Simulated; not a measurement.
# Equation of state of vanadium, omega (AlB2-type)

Computed with an electronic-structure code, DFT, PBE, plane waves (420 eV) with PAW, scalar-relativistic.

The cell is scaled uniformly from the relaxed one, with fractional coordinates and shape fixed. Energies are extrapolated to zero smearing, pressures are those at the given smearing. Magnetic state: spin not included.

```tsv
V (Å³/atom)	E − E₀ (meV/atom)	P (GPa)
12.038	128.0	28.42
12.585	52.0	17.00
13.132	11.5	7.63
13.679	0.0	-0.08
14.227	12.5	-6.42
14.774	44.6	-11.63
15.321	92.8	-15.90
```

Fit a third-order Birch-Murnaghan equation.

V₀ = 13.65 Å³/atom, B₀ = 176 GPa, B₀′ = 3.9.

Timing: 7 timed runs behind this (PBE equation of state; inputs of 3 atoms) took 8.4 to 13 s of wall time each (median 11 s), on one thread (processor not recorded). The program was a development build.
